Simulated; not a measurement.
Step by step: MoN, relaxation of cell and atoms

Level of theory: DFT, PBE, PAW with the program's default frozen-core files, scalar-relativistic.

Command: `dft run input.yaml --threads 1 --pin off --max-ram 3072MiB --backend cpu --events-out ev --progress --plain --runs-dir out` The run took about 130 s on 1 thread of a shared machine.

```yaml
crystal:
  lattice:
    - [3.1588556782, 0.0, 0.0]
    - [-1.5794278391, 2.7356492642, 0.0]
    - [0.0, 0.0, 5.1489347554]
  atoms:
    - { symbol: Mo, position: [0.3333333333, 0.6666666667, 0.0] }
    - { symbol: Mo, position: [0.6666666667, 0.3333333333, 0.5] }
    - { symbol: "N", position: [0.3333333333, 0.6666666667, 0.376] }
    - { symbol: "N", position: [0.6666666667, 0.3333333333, 0.876] }
kpoints:
  mp_grid: { grid: [13, 13, 7] }
scf:
  occupations: { method: fermi_dirac, width: 0.05 }
hamiltonian:
  xc: pbe
  pseudopotentials: { kind: paw }
output:
  forces: true
  stress: true
  write_density: true
  write_potential: true
  elf: true
  volumetric_format: npy
relax:
  f_tol: 0.005
  max_steps: 80
  cell: {}
```

The cell is built from the wurtzite type as a first guess.

The cutoff is 420 eV; energies and pressures of the walk include the program's estimate of the Pulay term.

Each frame lists the cell vectors (Å), then Cartesian positions (Å) and forces (eV/Å). Free energies count from the first step, -10679.4521 eV.

The walk took 15 evaluations in all; steps that aren't listed are left out.

Step 1: E = 0.0 meV, P = 38.81 GPa

```
cell 3.1589 0.0000 0.0000 -1.5794 2.7356 0.0000 0.0000 0.0000 5.1489
Mo    0.0000    1.8238    0.0000     0.000   0.000   1.172
Mo    1.5794    0.9119    2.5745     0.000   0.000   1.172
N     0.0000    1.8238    1.9360     0.000   0.000  -1.172
N     1.5794    0.9119    4.5105     0.000   0.000  -1.172
```

Step 2: E = -677.9 meV, P = 3.33 GPa

```
cell 3.2470 0.0000 0.0000 -1.6235 2.8120 0.0000 0.0000 0.0000 5.4016
Mo    0.0000    1.8747    0.0244     0.000   0.000   0.866
Mo    1.6235    0.9373    2.7252     0.000   0.000   0.866
N     0.0000    1.8747    2.0067     0.000   0.000  -0.866
N     1.6235    0.9373    4.7074     0.000   0.000  -0.866
```

Step 3: E = -845.1 meV, P = -3.62 GPa

```
cell 3.2011 0.0000 0.0000 -1.6006 2.7722 0.0000 0.0000 0.0000 5.6567
Mo    0.0000    1.8482    0.0749     0.000   0.000   0.483
Mo    1.6006    0.9241    2.9032     0.000   0.000   0.483
N     0.0000    1.8482    2.0521     0.000   0.000  -0.483
N     1.6006    0.9241    4.8804     0.000   0.000  -0.483
```

Step 4: E = -1000.2 meV, P = -5.66 GPa

```
cell 3.1157 0.0000 0.0000 -1.5578 2.6982 0.0000 0.0000 0.0000 5.9090
Mo    0.0000    1.7988    0.1355     0.000   0.000  -0.247
Mo    1.5578    0.8994    3.0900     0.000   0.000  -0.247
N     0.0000    1.7988    2.0863     0.000   0.000   0.247
N     1.5578    0.8994    5.0408     0.000   0.000   0.247
```

Step 5: E = -1082.5 meV, P = -4.01 GPa

```
cell 3.0027 0.0000 0.0000 -1.5014 2.6004 0.0000 0.0000 0.0000 6.1559
Mo    0.0000    1.7336    0.1858     0.000   0.000  -0.689
Mo    1.5014    0.8668    3.2637     0.000   0.000  -0.689
N     0.0000    1.7336    2.1288     0.000   0.000   0.689
N     1.5014    0.8668    5.2068     0.000   0.000   0.689
```

Step 6: E = -1110.8 meV, P = 0.98 GPa

```
cell 2.9990 0.0000 0.0000 -1.4995 2.5973 0.0000 0.0000 0.0000 6.0926
Mo    0.0000    1.7315    0.1642     0.000   0.000   0.051
Mo    1.4995    0.8658    3.2105     0.000   0.000   0.051
N     0.0000    1.7315    2.1266     0.000   0.000  -0.051
N     1.4995    0.8658    5.1729     0.000   0.000  -0.051
```

Step 7: E = -1112.8 meV, P = 0.08 GPa

```
cell 2.9889 0.0000 0.0000 -1.4945 2.5885 0.0000 0.0000 0.0000 6.1319
Mo    0.0000    1.7257    0.1696     0.000   0.000   0.026
Mo    1.4945    0.8628    3.2355     0.000   0.000   0.026
N     0.0000    1.7257    2.1360     0.000   0.000  -0.026
N     1.4945    0.8628    5.2020     0.000   0.000  -0.026
```

Step 8: E = -1112.8 meV, P = -0.01 GPa

```
cell 2.9905 0.0000 0.0000 -1.4953 2.5899 0.0000 0.0000 0.0000 6.1288
Mo    0.0000    1.7266    0.1697     0.000   0.000   0.001
Mo    1.4953    0.8633    3.2341     0.000   0.000   0.001
N     0.0000    1.7266    2.1348     0.000   0.000  -0.001
N     1.4953    0.8633    5.1992     0.000   0.000  -0.001
```

Step 9: E = -1200.8 meV, P = 2.03 GPa (the cell of the step before, solved again on a basis chosen afresh, hence the jump)

```
cell 2.9905 0.0000 0.0000 -1.4953 2.5899 0.0000 0.0000 0.0000 6.1288
Mo    0.0000    1.7266    0.1697     0.000   0.000  -0.031
Mo    1.4953    0.8633    3.2341     0.000   0.000  -0.031
N     0.0000    1.7266    2.1348     0.000   0.000   0.031
N     1.4953    0.8633    5.1992     0.000   0.000   0.031
```

Step 10: E = -1210.8 meV, P = 0.48 GPa

```
cell 2.9744 0.0000 0.0000 -1.4872 2.5759 0.0000 0.0000 0.0000 6.2004
Mo    0.0000    1.7173    0.1771     0.000   0.000  -0.037
Mo    1.4872    0.8586    3.2773     0.000   0.000  -0.037
N     0.0000    1.7173    2.1543     0.000   0.000   0.037
N     1.4872    0.8586    5.2545     0.000   0.000   0.037
```

Task: How does the relaxation end?

Result: It converges, with a = 2.972 Å, b = 2.972 Å, c = 6.218 Å, α = 90.00°, β = 90.00°, γ = 120.00° (conventional cell, space group P6_3mc). The last solve (on a basis chosen afresh for the final cell, so its energy is not quite comparable) gives E = -1211.7 meV, P = 0.00 GPa:
```
cell 2.9715 0.0000 0.0000 -1.4858 2.5734 0.0000 0.0000 0.0000 6.2179
Mo    0.0000    1.7156    0.1777     0.000   0.000   0.000
Mo    1.4858    0.8578    3.2867     0.000   0.000   0.000
N     0.0000    1.7156    2.1602     0.000   0.000   0.000
N     1.4858    0.8578    5.2692     0.000   0.000   0.000
```
